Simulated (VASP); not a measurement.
# GeS2: equation of state with PBE

The system is GeS2.

```xyz
3
Lattice="2.5629 0.0000 0.0000 0.0000 2.5629 0.0000 0.0000 0.0000 8.2618" Properties=species:S:1:pos:R:3 pbc="T T T"
Ge    0.0000    0.0000    0.0000
S     0.0000    0.0000    5.7178
S     0.0000    0.0000    2.5441
```

The cell was built by a generator and needn't be a form met in nature.

- Program: VASP 6.6.1
- Task: equation of state
- Functional: PBE
- Potentials or basis: VASP PAW PBE potentials, release 64 (Ge_d, S)
- Cutoff: 520 eV
- k mesh: 10 × 10 × 4
- Occupations: fermi-dirac, width 0.05 eV
- Spin: no spin polarisation
- Further INCAR settings: ALGO = Normal; EDIFF = 1e-07; NBANDS = 20

* Equilibrium volume: 18.80 Å³/atom
* Bulk modulus at fixed shape and positions: 76 GPa
* Pressure derivative of the bulk modulus: 4.4

Energy against volume, from the lowest point:
```
volume (Å³/atom)  energy (meV/atom)
          17.004              49.23
          17.366              30.24
          17.727              16.30
          18.089               6.92
          18.451               1.62
          18.813               0.00
          19.174               1.69
```

All runs of the series together: 3.6 min on 1 thread of Intel(R) Xeon(R) 6975P-C (Granite Rapids), with other jobs on the host.

Caveat: the cell was scaled at fixed shape and fractional positions, which overstates the stiffness of a crystal with free parameters, most of all of layers and chains; this functional lacks dispersion, which binds the layers, so the pressure and a relaxed spacing across them are unreliable.
